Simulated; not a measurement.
Theory: DFT PBE, scalar-relativistic, plane waves, PAW. All cells share a 420 eV cutoff and Γ-centred k meshes spaced about 0.3 Å⁻¹ or finer (0.25 for metals, 2π included). No spin polarisation in the final relaxations.

All energies are static (0 K, no zero-point motion). All come from trial cells, and lower structures may exist.

Question: Order these relaxed structures of SrIn2Te2S2 by energy, lowest first, with the energy over the lowest of them.
A. Space group I4/mmm (No. 139), tetragonal, a = 6.047 Å, c = 10.803 Å. Sr has 4 S at 3.02 Å and 2 Te at 3.31 Å; In is surrounded by 2 S at 2.70 Å and 4 Te at 3.08 Å; around Te lie 4 In at 3.08 Å, 1 Sr at 3.31 Å and 4 S at 3.68 Å; S has 2 In at 2.70 Å, 2 Sr at 3.02 Å and 4 Te at 3.68 Å.
B. Space group Amm2 (No. 38), orthorhombic, a = 5.072 Å, b = 7.267 Å, c = 11.229 Å. Sr has 4 S at 3.10 Å, 3 Te at 3.25–3.38 Å and 3 In at 3.92–4.14 Å; around In on its first site lie 2 Te at 3.17 Å, 4 S at 3.32 Å, 2 In at 3.57 Å, 1 Te at 3.85 Å, 3 Sr at 3.92–4.14 Å and 2 Te at 4.04 Å; Te on its first site is surrounded by 2 In at 2.86 Å, 1 Sr at 3.25 Å, 1 In at 3.85 Å and 2 In at 4.04 Å; S is surrounded by 1 In at 2.51 Å, 2 Sr at 3.10 Å, 2 Te at 3.27–3.42 Å, 2 In at 3.32 Å and 1 S at 3.40 Å; 2 more sites not described.
C. Space group C2/m (No. 12), monoclinic, a = 13.034 Å, b = 5.537 Å, c = 7.137 Å, β = 117.4°. Sr has 2 S at 2.98 Å and 4 Te at 3.38 Å; In is surrounded by 1 S at 2.48 Å, 2 S at 2.80 Å and 2 Te at 2.86–2.89 Å; around Te lie 2 In at 2.86–2.89 Å and 2 Sr at 3.38 Å; S is surrounded by 1 In at 2.48 Å, 2 In at 2.80 Å and 1 Sr at 2.98 Å.

Answer: C (0 meV/atom), A (180 meV/atom), B (244 meV/atom). Forms: C C2/m; A I4/mmm; B Amm2. Counting S or Te atoms around In and Sr (for each partner element, those within 1.25 times its shortest distance or 1.15 times the sum of covalent radii, where it is the nearest in units of that sum or under 1.3; a plus sign parts groups by distance over the sum of covalent radii; a slash parts the counts of unlike sites): C has Sr 6, In 5; A has Sr 6, In 6; B has Sr 7, In 2+1/4.

Spin–orbit coupling, which can matter for Te, is left out. With atoms moved at random, C2/m (by 8 meV/atom) fell into a lower structure. Without a clear test, and held by symmetry: I4/mmm and Amm2.

Some types were kept out of the candidates beforehand, so the set may lack a known form.

Run times: 6 of the runs behind this (PBE cell relaxation; inputs of 7 atoms) took 51 s to 7 min of wall time each (median 84 s), on one thread of Arm Neoverse V2. Launch command: `dft run input.yaml --threads 1 --pin off --max-ram 2560MiB --backend cpu --events-out ev --progress --plain --runs-dir out`. The hosts were shared with other jobs. The program was a development build.
